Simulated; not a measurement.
Elements on the sites of an ideal bcc lattice, at a guessed lattice constant:

```xyz
16
Lattice="6.1622 0.0000 0.0000 0.0000 6.1622 0.0000 0.0000 0.0000 6.1622" Properties=species:S:1:pos:R:3 pbc="T T T"
Cu    1.5406    1.5406    1.5406
Cu    3.0811    3.0811    0.0000
Cu    4.6217    1.5406    1.5406
Cu    1.5406    4.6217    1.5406
Cu    1.5406    1.5406    4.6217
Cu    3.0811    3.0811    3.0811
Cu    4.6217    4.6217    1.5406
Cu    4.6217    1.5406    4.6217
Cu    1.5406    4.6217    4.6217
Cu    4.6217    4.6217    4.6217
Ga    0.0000    0.0000    0.0000
Ga    3.0811    0.0000    0.0000
Ga    0.0000    3.0811    0.0000
Ga    0.0000    0.0000    3.0811
Ga    3.0811    0.0000    3.0811
Ga    0.0000    3.0811    3.0811
```

Cell and atoms were relaxed without symmetry on coarser meshes and computed once more. Theory: DFT PBE, scalar-relativistic, plane waves, PAW.

Cutoff 420 eV; k points 6×6×6 on the computed 16-atom cell (Γ-centred); Gaussian smearing, width 0.02 eV; no spin polarisation.

The relaxation ran on 2×2×2 (shifted) k points with a smearing of 0.1 eV, from sites shaken by 0.02 Å.

What does the relaxation give?

A volume of 13.07 Å³/atom and no gap on the mesh. It lies 0.04 eV/atom below the elements' standard states (static lattices, no corrections for gases). The atoms leave their sites by 0.22 Å (root mean square) and 0.25 Å at most, and the cell stretches by up to 2.1 % at fixed volume.

```
Cu Ga
1.0
     6.00109    0.04884   -0.00003
     0.04884    6.00123    0.00004
    -0.00003    0.00004    5.80897
Cu Ga
10 6
Cartesian
  1.6846 1.6910 1.4529
  3.1954 3.1996 0.0006
  4.3200 1.4131 1.4550
  1.4067 4.3263 1.4505
  1.6847 1.6910 4.3572
  3.1934 3.2018 2.9049
  4.6744 4.6807 1.4527
  4.3198 1.4131 4.3550
  1.4069 4.3263 4.3595
  4.6741 4.6808 4.3574
  0.1091 0.1164 0.0005
  2.9250 5.8680 0.0006
  5.8595 2.9298 0.0005
  0.1100 0.1153 2.9051
  2.9235 5.8659 2.9049
  5.8615 2.9314 2.9051
```

The final mesh leaves forces up to 0.16 eV/Å and stresses up to 3.4 GPa: the relaxation ran on a coarser mesh, so the cell's shape, its bonds and its energy belong partly to that mesh.

The smearing is narrow for a metal on this mesh.

Cost: 2 runs of about 17 core-minutes in all (earlier runs that led there not counted), on Intel Xeon Platinum 8259CL (Skylake/Cascade Lake) (shared hosts).